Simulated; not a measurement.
Computed with an electronic-structure code, DFT PBE, scalar-relativistic, plane waves, PAW. All cells share a 420 eV cutoff and Γ-centred k meshes spaced about 0.3 Å⁻¹ or finer (0.25 for metals, 2π included). No spin polarisation.

Relaxed structures of Zr2Zn3N2, with energies over the first row. Coordination counts Zn or Zr atoms around N (for each partner element, those within 1.25 times its shortest distance or 1.15 times the sum of covalent radii, where it is the nearest in units of that sum or under 1.3; a plus sign parts groups by distance over the sum of covalent radii; a slash parts the counts of unlike sites).

| # | form | sites | V (Å³/atom) | coordination | ΔE (meV/atom) |
| --- | --- | --- | --- | --- | --- |
| 1 | P3m1 | Zr 1b, 1a; Zn 1c, 1b, 1a; N 1a, 1c | 14.5 | N 3+3/6 | 0 |
| 2 | P4mm | Zr 2c; Zn 2c, 1b; N 1a, 1b | 17.0 | N 4/4+1 | 190 |

A further structure, relaxed alike:

```yaml
crystal:
  lattice:
    - [-1.61749, 1.61749, 9.18554]
    - [1.61749, -1.61749, 9.18554]
    - [1.61749, 1.61749, -9.18554]
  atoms:
    - { symbol: Zr, position: [0.18518, 0.18518, 0.00000] }
    - { symbol: Zr, position: [0.81481, 0.81481, 0.00000] }
    - { symbol: Zn, position: [0.42597, 0.42597, 0.00000] }
    - { symbol: Zn, position: [0.57403, 0.57403, 0.00000] }
    - { symbol: Zn, position: [0.00000, 0.00000, 0.00000] }
    - { symbol: N, position: [0.30505, 0.30505, 0.00000] }
    - { symbol: N, position: [0.69495, 0.69495, 0.00000] }
```

Task: Place it among the others.

Result: It is the lowest, 77 meV/atom below row 1, with space group I4/mmm (No. 139) and 13.7 Å³/atom. Counting Zn or Zr atoms around N, this cell has N 5+1 and row 1 has N 3+3/6. Zr has 5 N at 2.20–2.29 Å, 4 Zn at 3.07 Å, 8 Zr at 3.23–3.30 Å and 1 Zn at 3.40 Å; around Zn on a site of symmetry 4mm lie 1 N at 2.22 Å, 5 Zn at 2.66–2.72 Å and 4 Zr at 3.07 Å; around Zn on a site of symmetry 4/mmm lie 8 Zn at 2.66 Å, 4 Zn at 3.23 Å and 2 Zr at 3.40 Å; around N lie 5 Zr at 2.20–2.29 Å and 1 Zn at 2.22 Å.

Trial moments fell under 0.15 μB along the way in I4/mmm, P3m1 and P4mm; another start might hold them. With atoms moved at random, row 1 and the further cell came back. Row 2 had no clear such test and can be a saddle point. Some types were kept out of the candidates beforehand, so the set may lack a known form.

Wall times, where recorded: PBE single point (3 runs, 7 atoms), 13 to 28 s each on one thread; PBE cell relaxation (3 runs, 7 atoms), 89 s to 7.5 min each on one thread; PBE phonon run, 26 min on 3 threads. They ran on Intel Xeon 6975P-C (Granite Rapids). Launch command of the longest: `dft run input.yaml --threads 3 --pin off --max-ram 7680MiB --backend cpu --events-out ev --progress --plain --runs-dir out`. This isn't a like-for-like benchmark. The hosts were shared, so the times are rough. The program was a development build.
